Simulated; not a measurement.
# Ca2CuBr2O2: two electronic states of one cell

Aim: solve Ca2CuBr2O2 (a distorted cell) from each of its saved states, at one geometry and mesh, and see which is lowest and how they differ.

Method: DFT, PBE, with U_eff = 5.94 eV on Cu d, plane waves, PAW.

## (1) The structure

Cell: a = 3.778 Å, b = 3.963 Å, c = 8.979 Å, α = 76.35°, β = 78.81°, γ = 89.58°. First neighbours, in Å: Cu1: 3 O at 1.62 to 2.21; O2: 2 Cu at 1.62 to 2.21, 1 Ca at 2.28; O3: 2 Cu at 1.67 to 2.36, 2 Ca at 2.06 to 2.38; Ca4: 2 O at 2.06 to 2.28; Ca5: 4 O at 2.38 to 2.58, 2 Cu at 2.80 to 3.11, 4 Br at 2.86 to 3.19, 1 Ca at 2.91; Br6: 1 Cu at 2.83, 4 Ca at 2.86 to 3.19; Br7: 1 Cu at 2.88, 4 Ca at 3.01 to 3.21.

The coordinates stand in the input below.

The states: A, Cu1 up (collinear spin); B, no atom with a moment over 0.3 μB (no spin polarisation). Each run reads its own saved solution as saved_state.

## (2) State A: the run

Contents of input.yaml:

```yaml
crystal:
  lattice:
    - [0.01415, 3.777975, 0.035988]
    - [3.962666, 0.01415, -0.028334]
    - [2.051526, 1.815896, -8.55106]
  atoms:
    - { symbol: Cu, position: [0.922853, 0.061372, 0.997206] }
    - { symbol: O, position: [0.500037, 0.982964, 0.00062] }
    - { symbol: O, position: [0.015762, 0.466874, 0.006973] }
    - { symbol: Ca, position: [0.367102, 0.438846, 0.158568] }
    - { symbol: Ca, position: [0.566309, 0.578341, 0.819205] }
    - { symbol: Br, position: [0.190777, 0.167337, 0.672141] }
    - { symbol: Br, position: [0.826773, 0.840428, 0.332959] }
kpoints:
  mp_grid: { grid: [5, 5, 2], shift: [0.5, 0.5, 0.5] }
magnetization:
  spin_polarized: true
scf:
  occupations: { method: fermi_dirac }
  lower_state_search: "off"
  max_iter: 200
hamiltonian:
  pseudopotentials: { kind: paw }
  xc: pbe
  hubbard:
    projectors: all-electron-ortho-atomic
    sites: [{ species: Cu, l: d, u_eff: 5.94 }]
    double_counting: amf
basis:
  ecutwfc: 420
  fft_grid_basis: typed
output:
  forces: true
  stress: true
  eigenvalues: true
  bader: true
  populations: true
  elf: true
  write_potential: true
  volumetric_format: npy
  dos:
    e_range: [-12, 8]
    de: 0.05
    projected: { site_lists: { Br: [Br], Ca: [Ca], Cu: [Cu], O: [O] } }
  write_density: true
checkpoint:
  read: saved_state
```

Started as:

```bash
dft run input.yaml --threads 1 --pin off --max-ram 2560MiB --backend cpu --events-out ev --progress --plain --runs-dir out
```

## (4) State B: the run

Changes to input.yaml since step 2:

```diff
@@ -16,3 +16,3 @@
 magnetization:
-  spin_polarized: true
+  spin_polarized: false
 scf:
@@ -35,3 +35,2 @@
   eigenvalues: true
-  bader: true
   populations: true
@@ -44,3 +43,2 @@
     projected: { site_lists: { Br: [Br], Ca: [Ca], Cu: [Cu], O: [O] } }
-  write_density: true
 checkpoint:
```

(Steps that only read results are left out.)

**Question.** What will these runs give? Wanted: for each run, free energy; largest site moment; size of the net moment; gap; pressure; largest force.

As calculated:

```tsv
state	free energy (meV/atom)	largest site moment (μB)	size of the net moment (μB/cell)	gap (eV)	pressure (GPa)	largest force (eV/Å)	SCF cycles
A	0.0	0.68	1.00	1.52	14.5	8.16	8
B	60.6	–	–	metal	13.5	8.29	9
```

State A wins by 60.6 meV per atom over B. They differ in kind: A is gapped, B is a metal. The atoms are far from rest (forces to 8.3 eV/Å), so order and character hold for this geometry alone. At the same volume their pressures differ by 1.0 GPa, the state with the larger moments having the higher pressure, so it wants the larger volume. Not all runs allow spin: where it is off, the gap in energy is mostly the cost of forbidding moments, not two ends of one search.

Keep in mind: an odd count of electrons without spin polarisation forces a partly filled band; atoms or cell far from equilibrium; the k mesh is coarse for a cell without a gap.

Timing: of two timed runs behind this (inputs of 7 atoms), the shorter took 14 s of wall time and the longer 83 s, on one thread of Intel Xeon Platinum 8488C (Sapphire Rapids). The hosts were shared, and the program was a development build.
